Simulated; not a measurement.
TlGaSe2, ordered on the rocksalt lattice (R-3m) with 4 atoms a cell at its r2SCAN geometry, run at 2 levels of theory. (Calculated; spin-unpolarised; the phase may be known or hypothetical.)

The LDA input:
```yaml
crystal:
  lattice:
    - [1.9147089256, 1.1054577136, 7.6964507851]
    - [-1.9147089256, 1.1054577136, 7.6964507851]
    - [0.0, -2.2109154273, 7.6964507851]
  atoms:
    - { symbol: Tl, position: [1.0, 0.0, 0.0] }
    - { symbol: Ga, position: [0.5, 0.5, 0.5] }
    - { symbol: Se, position: [0.2281699498, 0.2281699498, 0.2281699498] }
    - { symbol: Se, position: [0.7718300502, 0.7718300502, 0.7718300502] }
kpoints:
  mp_grid: { grid: [8, 8, 8] }
  band_path:
    path:
      - [0.0, 0.0, 0.0]
      - [0.5, 0.5, 0.5]
      - [0.8195798718, 0.1804201282, 0.5]
      - [0.5, -0.1804201282, 0.1804201282]
      - [0.5, 0.0, 0.0]
      - [0.3402100641, -0.3402100641, 0.0]
      - [0.6597899359, 0.0, 0.3402100641]
      - [0.5, 0.0, 0.5]
    npoints: 1
hamiltonian:
  xc: lda
scf:
  occupations: { method: fermi_dirac, width: 0.02 }
  n_extra_bands: 5
output:
  forces: true
  stress: true
  eigenvalues: true
```

Main results, then, where recorded, the levels near the gap in eV from the Fermi energy (columns number the bands from 0), one row a point of the path (Γ, T, H₂, H₀, L, S₀, S₂, F):
```
Crystal: 4 atoms, lattice volume = 97.743 Å³
Symmetry: 12 space group operations
Space group: R-3m (ITA 166)
```
```
Basis set: ecut = 420 eV, 1921 PW (Γ), FFT grids on a1−a3, a2−a3, a3
Bands: 34, of which v1, the nominal top of the filled ones, is band 29 counted from 1 (28 counted from 0)
k-points: 65 of 512
Free energy (F): -25621.642260 eV
Internal energy: -25621.641633 eV  (E = F + TS)
E sigma→0 (E₀):  -25621.641947 eV
Entropy (-TS):   -0.000627 eV (-0.157 meV/atom)
Fermi energy:    8.592477 eV
--- Forces (eV/Å), atoms counted from 1 ---
  atom   1  Tl      0.00000      0.00000      0.00000
  atom   2  Ga      0.00000      0.00000      0.00000
  atom   3  Se      0.00000      0.00000      0.02545
  atom   4  Se      0.00000      0.00000    -0.02545
--- Stress (GPa, compression-positive) ---
       -3.108513       0.000000       0.000000
        0.000000      -3.108513       0.000000
        0.000000       0.000000      -4.043517
  P = ⅓ Tr σ = -3.4202 GPa (-34.202 kbar)
```
```tsv
band_26	band_27	band_28	band_29	band_30	band_31
-0.999	-0.819	-0.819	2.038	2.511	4.178
-0.877	-0.877	0.219	0.421	2.924	4.522
-3.339	-2.030	-1.451	0.480	1.814	3.099
-3.339	-2.030	-1.451	0.480	1.814	3.099
-2.739	-1.762	-1.126	-0.359	1.896	4.179
-3.532	-2.028	-1.377	0.686	1.524	3.233
-3.532	-2.028	-1.377	0.686	1.524	3.233
-2.840	-1.288	-0.878	0.149	1.331	2.766
```

LDA gives no gap: the lowest nominally empty band dips 0.58 eV below the top of the last filled one (its bottom at L, the top at T), so the cell is a metal or semimetal at this level.

Question: In the first input these blocks are replaced (the band path and keys that only write files left aside):
```yaml
hamiltonian:
  xc: r2scan
```
What comes out?

Answer:
```
Basis set: ecut = 500 eV, 2465 PW (Γ), FFT grids on a1−a2, a2, −a2+a3
Bands: 34, of which v1, the nominal top of the filled ones, is band 29 counted from 1 (28 counted from 0)
k-points: 65 of 512
Free energy (F): -26207.168096 eV
Internal energy: -26207.167642 eV  (E = F + TS)
E sigma→0 (E₀):  -26207.167869 eV
Entropy (-TS):   -0.000454 eV (-0.113 meV/atom)
Fermi energy:    8.781009 eV
--- Forces (eV/Å), atoms counted from 1 ---
  atom   1  Tl      0.00000      0.00000      0.00000
  atom   2  Ga      0.00000      0.00000      0.00000
  atom   3  Se      0.00000      0.00000    -0.00198
  atom   4  Se      0.00000      0.00000      0.00198
--- Stress (GPa, compression-positive) ---
       -0.004100       0.000000       0.000000
        0.000000      -0.004100       0.000000
        0.000000       0.000000       0.025716
  P = ⅓ Tr σ = 0.0058 GPa (0.058 kbar)
```
```tsv
band_26	band_27	band_28	band_29	band_30	band_31
-1.136	-0.963	-0.963	2.465	3.062	4.553
-1.019	-1.019	0.175	0.981	3.465	4.914
-3.469	-2.121	-1.524	0.760	2.094	3.487
-3.469	-2.121	-1.524	0.760	2.094	3.487
-2.815	-1.848	-1.256	-0.049	2.141	4.692
-3.637	-2.123	-1.438	0.931	1.846	3.599
-3.637	-2.123	-1.438	0.931	1.846	3.599
-3.015	-1.418	-1.020	0.472	1.645	3.207
```
r2SCAN gives no gap: the lowest nominally empty band dips 0.22 eV below the top of the last filled one (its bottom at L, the top at T), so the cell is a metal or semimetal at this level. The mean stress is close to zero (0.01 GPa).

Totals of different functionals can't be compared.

Spin-orbit coupling is left out, which matters wherever the heavy atoms make up the band edges.

Where bands overlap, v1 and c1 are numbered by the electron count and aren't everywhere filled or empty.

Time and hardware: 5 timed runs behind this (inputs of 4 atoms) needed 15 s to 2.4 min of wall time each (median 35 s), on 2 threads of Arm Neoverse N1. For example: LDA single point, 15 s; r2SCAN single point, 35 s; r2SCAN relaxation, 2.4 min. Launch command: `dft run input.yaml --threads 2 --pin off --max-ram 2211MiB --backend cpu --events-out ev --progress --plain --runs-dir out`. Each time covers all that its run computed. The hosts were shared, and the program was a development build.
